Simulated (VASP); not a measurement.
# MnO: spin spirals

MnO, Fm-3m (no. 225), 2 atoms in the cell. LDA, DFT+U, spin spirals by the generalised Bloch condition; PAW potentials Mn_pv, O (LDA set).

Cutoff of each spinor part (eV): 350; U: 6 eV on Mn d; LDAUTYPE: 2.

## Input

INCAR.step1:
```
  ALGO = Normal
  EDIFF = 1E-7
  ENCUT = 450
  ENINI = 350
  GGA = CA
  GGA_COMPAT = F
  ISMEAR = 0
  ISYM = -1
  I_CONSTRAINED_M = 1
  LAMBDA = 0.0
  LASPH = T
  LCHARG = F
  LDAU = T
  LDAUJ = 0 0
  LDAUL = 2 -1
  LDAUPRINT = 1
  LDAUTYPE = 2
  LDAUU = 6 0
  LMAXMIX = 4
  LNONCOLLINEAR = T
  LREAL = F
  LSPIRAL = T
  LWAVE = F
  LZEROZ = T
  MAGMOM = 5 0 0 0 0 0
  M_CONSTR = 5 0 0 0 0 0
  NBANDS = 33
  NELM = 200
  PREC = Accurate
  QSPIRAL = 0 0 0
  RWIGS = 1.50 0.71
  SIGMA = 0.05
  VOSKOWN = 1
```

INCAR.step2, as INCAR.step1 but for:
```
- QSPIRAL = 0 0 0
+ QSPIRAL = 0 0 -0.0625
```

INCAR.step3 to INCAR.step9 change the same tag again: QSPIRAL = 0 0 -0.125, 0 0 -0.1875, 0 0 -0.25, 0 0 -0.3125, 0 0 -0.375, 0 0 -0.4375, 0 0 -0.5.

INCAR.step10:
```
  ALGO = Normal
  EDIFF = 1E-7
  ENCUT = 350
  GGA = CA
  GGA_COMPAT = F
  ISMEAR = 0
  ISPIN = 2
  LASPH = T
  LCHARG = F
  LDAU = T
  LDAUJ = 0 0
  LDAUL = 2 -1
  LDAUPRINT = 1
  LDAUTYPE = 2
  LDAUU = 6 0
  LMAXMIX = 4
  LORBIT = 11
  LREAL = F
  LWAVE = F
  MAGMOM = 5 5 0 0
  NELM = 200
  PREC = Accurate
  SIGMA = 0.05
  VOSKOWN = 1
```

INCAR.step11, as INCAR.step10 but for:
```
- MAGMOM = 5 5 0 0
+ MAGMOM = 5 -5 0 0
```

KPOINTS.step1:
```
k-points
0
Gamma
  8 8 8
```

KPOINTS.step10:
```
k-points
0
Gamma
  10 10 10
```

POSCAR.step1:
```
MnO
1.0
    0.0000000000      2.2239077028      2.2239077028
    2.2239077028      0.0000000000      2.2239077028
    2.2239077028      2.2239077028      0.0000000000
Mn O
1 1
Direct
    0.0000000000      0.0000000000      0.0000000000
    0.5000000000      0.5000000000      0.5000000000
```

POSCAR.step10:
```
MnO
1.0
    0.0000000000      2.2239077028      2.2239077028
    2.2239077028      0.0000000000      2.2239077028
    4.4478154056      2.2239077028     -2.2239077028
Mn O
2 2
Direct
    0.0000000000      0.0000000000      0.0000000000
    0.5000000000      0.0000000000      0.5000000000
    0.7500000000      0.5000000000      0.2500000000
    0.2500000000      0.5000000000      0.7500000000
```

Commands (each step's output is kept before the next begins):
```
cat potpaw_LDA.64/Mn_pv/POTCAR potpaw_LDA.64/O/POTCAR > POTCAR
cp INCAR.step1 INCAR
cp KPOINTS.step1 KPOINTS
cp POSCAR.step1 POSCAR
mpirun -np 8 vasp_ncl > vasp.out
rm WAVECAR CHG
cp INCAR.step2 INCAR
mpirun -np 8 vasp_ncl > vasp.out
rm WAVECAR CHG
cp INCAR.step3 INCAR
mpirun -np 8 vasp_ncl > vasp.out
rm WAVECAR CHG
cp INCAR.step4 INCAR
mpirun -np 8 vasp_ncl > vasp.out
rm WAVECAR CHG
cp INCAR.step5 INCAR
mpirun -np 8 vasp_ncl > vasp.out
rm WAVECAR CHG
cp INCAR.step6 INCAR
mpirun -np 8 vasp_ncl > vasp.out
rm WAVECAR CHG
cp INCAR.step7 INCAR
mpirun -np 8 vasp_ncl > vasp.out
rm WAVECAR CHG
cp INCAR.step8 INCAR
mpirun -np 8 vasp_ncl > vasp.out
rm WAVECAR CHG
cp INCAR.step9 INCAR
mpirun -np 8 vasp_ncl > vasp.out
rm WAVECAR CHG
cp INCAR.step10 INCAR
cp KPOINTS.step10 KPOINTS
cp POSCAR.step10 POSCAR
mpirun -np 8 vasp_std > vasp.out
rm WAVECAR CHG
cp INCAR.step11 INCAR
mpirun -np 8 vasp_std > vasp.out
```

## Result

- Lowest energy against q = 0 (meV per cell): -42.8

Spin spirals:

| q (reciprocal lattice) | length of q (1/Å) | Energy (meV per cell) | Moment (muB) |
|---|---|---|---|
| 0.000 0.000 0.000 | 0.000 | 0.0 | 4.81 |
| 0.000 0.000 -0.062 | 0.153 | -1.8 | 4.81 |
| 0.000 0.000 -0.125 | 0.306 | -6.3 | 4.80 |
| 0.000 0.000 -0.188 | 0.459 | -14.6 | 4.79 |
| 0.000 0.000 -0.250 | 0.612 | -23.1 | 4.77 |
| 0.000 0.000 -0.312 | 0.765 | -30.9 | 4.75 |
| 0.000 0.000 -0.375 | 0.917 | -36.5 | 4.74 |
| 0.000 0.000 -0.438 | 1.071 | -41.3 | 4.74 |
| 0.000 0.000 -0.500 | 1.223 | -42.8 | 4.73 |

DFT+U with 6 eV on Mn d.

The last spiral has the same order as an antiparallel doubled cell, which lies -42.9 meV per cell from the parallel one; the spiral differs from that by 0.1 meV.

Limits: the cutoff lies under the usual one of these potentials, so the numbers hold a basis-set error; these are results with U (6 eV on Mn d).

VASP 6.6.1 took 621 s on 8 cores (Intel Xeon 6975P-C (Granite Rapids)), a shared host.
